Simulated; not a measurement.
# ¹¹⁹Sn Mössbauer parameters in TiC with Sn replacing C

Cell: a supercell of TiC (rock salt type, Fm-3m) built from a COD entry, with the ions relaxed around the defect (PBE).

```cif
data_Ti27SnC26
_symmetry_space_group_name_H-M 'Fm-3m'
_symmetry_Int_Tables_number 225
_cell_length_a 12.9558
_cell_length_b 12.9558
_cell_length_c 12.9558
_cell_angle_alpha 90.000
_cell_angle_beta 90.000
_cell_angle_gamma 90.000
loop_
_atom_site_label
_atom_site_type_symbol
_atom_site_symmetry_multiplicity
_atom_site_Wyckoff_symbol
_atom_site_fract_x
_atom_site_fract_y
_atom_site_fract_z
Ti1 Ti 32 f 0.3332 0.8332 0.8332
Ti2 Ti 24 e 0.5000 0.0000 0.8126
Ti6 Ti 48 h 0.8326 0.1674 0.0000
Ti27 Ti 4 a 0.0000 0.5000 0.5000
Sn Sn 4 b 0.5000 0.0000 0.0000
C29 C 48 i 0.6672 0.1672 0.0000
C32 C 32 f 0.8330 0.1670 0.1670
C42 C 24 e 0.0000 0.5000 0.3379
```

One atom of each set is listed; the run and its k-mesh use a cell of 54 atoms with edges of 9.16, 9.16, 9.16 Å.

Computed with an electronic-structure code: DFT, r2SCAN, plane waves and PAW, scalar-relativistic, 500 eV cutoff, Γ-centred 3×3×3 k-points, Fermi–Dirac smearing 0.01 eV.

Isomer shifts (against SnO₂) follow from the electron density at the nucleus, δ = α(ρ − ρ₀), with α = 0.093 mm s⁻¹ a₀³ and ρ₀ = 183072.84 a₀⁻³ from a line fitted to 8 measured compounds at this level of theory (rms miss 0.14 mm/s). ΔE_Q = ½eQV_zz(1 + η²/3)^½ with Q = -0.132 b for the 23.9 keV state.

Task: Where do the absorption lines lie?

Result: Sn (1 atom a cell): δ = 2.77, |ΔE_Q| = 0.00 mm/s, a single line at 2.77 mm/s.

The defect repeats with the cell of 54 atoms, so it feels its images: sites between two images don't show the values beside a lone defect, and zeros or small values of η there can come from the images' arrangement. The relaxation keeps the site symmetry m-3m of the start, so the impurity can't leave its site; a start off the site could end lower. The cell keeps the host's lattice, where the r2SCAN pressure is 11 GPa.

The run behind this (54 atoms in its input) took 3.8 min on one thread of Arm Neoverse V1. Launch command: `dft run input.yaml --threads 1 --pin off --max-ram 3072MiB --backend cpu --events-out ev --progress --plain --runs-dir out`. The machine was shared with other jobs. The program was a development build.
